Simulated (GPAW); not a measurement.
The system is CuO.

```
Cu O
1.0
     3.17550    0.00000    0.00000
     0.00000    3.17550    0.00000
     0.00000    0.00000    4.64953
Cu O
2 2
Direct
  0.00000 0.00000 0.00000
  0.50000 0.50000 0.00000
  0.50000 0.00000 0.26700
  0.00000 0.50000 0.73300
```

The cell was built by a generator and needn't be a form met in nature.

Program: GPAW 26.7.0. Alike in all runs: no spin polarisation; cell as given; cutoff (eV) 800; smearing fermi-dirac 0.05 eV.

Q: Order these runs on this cell by their pressure, lowest first.
A. level PBE; potentials or basis PAW data sets generated in the run's folder for this functional, pw; k mesh 8 × 8 × 6
B. level r2SCAN+U; potentials or basis GPAW PAW data sets (gpaw-data 1.2.1), pw; U Cu d U = 5 eV; k mesh 7 × 7 × 5
C. level r4SCAN; potentials or basis GPAW PAW data sets (gpaw-data 1.2.1), pw; k mesh 6 × 6 × 4; band path GXMGZRAZ,XR,MA; band points 100

A: B (9.9 GPa), C (11.6 GPa), A (18.6 GPa).

Caveats: with this Cu data set, volumes or pressures lay over 1.5 % or 2 GPa off other programs in two to four cells of ten; the run has no spin polarisation; the PAW data sets were made with another functional, which shifts forces and pressure a little (some runs); U without spin polarisation on a metal has little footing (some runs).

Not every run made on this cell is shown here.

Wall-clock times with 4 atoms in the input: PBE single point, 93 s on one thread of Arm Neoverse V2; r2SCAN+U single point, 2.7 min on one thread of Arm Neoverse V1; r4SCAN band structure, 6.6 min on one thread of Arm Neoverse V1. The times give a sense of scale, and aren't a controlled comparison. The hosts were shared with other jobs.
